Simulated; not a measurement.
The cell is AlN, h-MgO type; cell and atoms were relaxed with r2SCAN. It is hexagonal, P6_3/mmc (No. 194); a = 3.292 Å, c = 4.137 Å in the conventional setting, 9.71 Å³ an atom. Al is surrounded by 5 N at 1.90–2.07 Å; N is surrounded by 5 Al at 1.90–2.07 Å.

```xyz
4
Lattice="3.2923 0.0000 0.0000 -1.6462 2.8513 0.0000 0.0000 0.0000 4.1370" Properties=species:S:1:pos:R:3 pbc="T T T"
Al    0.0000    1.9008    1.0342
Al    1.6462    0.9504    3.1027
N     1.6462    0.9504    1.0342
N     0.0000    1.9008    3.1027
```

5 runs of a plane-wave code on this cell differ in the functional (and in the settings that go with it). Levels are in eV from each run's valence top; v1 is the last filled band, c1 the first empty one.

Run A, mean stress 0.0 GPa (compression positive):
```
point     v2     v1    c1    c2
    Γ  -1.71   0.00  4.03  5.40
    M  -3.01  -1.49  4.63  7.97
    K  -3.94  -2.59  5.83  6.84
    A  -2.63  -2.63  6.48  6.48
    L  -1.81  -1.81  5.82  5.82
    H  -0.86  -0.86  7.64  7.64
```

Run B, mean stress 0.0 GPa (compression positive):
```
point     v2     v1    c1    c2
    Γ  -1.73   0.00  5.19  6.46
    M  -3.15  -1.53  5.70  9.10
    K  -4.13  -2.70  6.90  8.07
    A  -2.71  -2.71  7.68  7.68
    L  -1.88  -1.88  6.96  6.96
    H  -0.88  -0.88  8.85  8.85
```

Run C, mean stress -0.7 GPa (compression positive):
```
point     v2     v1    c1    c2
    Γ  -1.74   0.00  4.74  6.00
    M  -3.16  -1.54  5.23  8.62
    K  -4.15  -2.71  6.42  7.60
    A  -2.72  -2.72  7.21  7.21
    L  -1.88  -1.88  6.48  6.48
    H  -0.88  -0.88  8.38  8.38
```

Run D, mean stress -4.0 GPa (compression positive):
```
point     v2     v1    c1    c2
    Γ  -1.62   0.00  3.47  4.45
    M  -2.96  -1.43  3.80  7.18
    K  -3.84  -2.52  5.09  6.08
    A  -2.52  -2.52  5.74  5.74
    L  -1.77  -1.77  5.07  5.07
    H  -0.81  -0.81  6.82  6.82
```

Run E, mean stress -2.0 GPa (compression positive):
```
point     v2     v1     c1     c2
    Γ  -2.06   0.00  12.41  13.82
    M  -3.68  -1.83  12.72  16.33
    K  -4.95  -3.25  13.84  15.37
    A  -3.26  -3.26  15.03  15.03
    L  -2.17  -2.17  14.09  14.09
    H  -1.08  -1.08  16.28  16.28
```

Question: Match the runs to LDA, r2SCAN, HSE06, DDH-PBE0, Hartree-Fock.

Answer: A is r2SCAN, B is DDH-PBE0, C is HSE06, D is LDA, E is Hartree-Fock. In order of the gap: LDA 3.47, r2SCAN 4.03, HSE06 4.74, DDH-PBE0 5.19, Hartree-Fock 12.41 eV.

Note: simulated data, non-magnetic, for a generated structure that need not be the stable one.

The stress of a hybrid is loosely converged in these runs.

The meshes of the hybrids are coarse, so their gaps aren't converged to the digits shown.

Cost: 9 timed runs behind this (inputs of 4 atoms) took 2.7 to 80 s of wall time each (median 25 s), on 2 threads of Arm Neoverse N1. For example: LDA single point, 2.7 s; PBE band structure, 3.5 s; r2SCAN single point, 7.1 s; PBE relaxation, 17 s; r2SCAN relaxation, 25 s; HSE06 single point, 49 s. Launch command: `dft run input.yaml --threads 2 --pin off --max-ram 2211MiB --backend cpu --events-out ev --progress --plain --runs-dir out`. Each time covers all that its run computed. The hosts were shared, so the times are rough. The program was a development build.
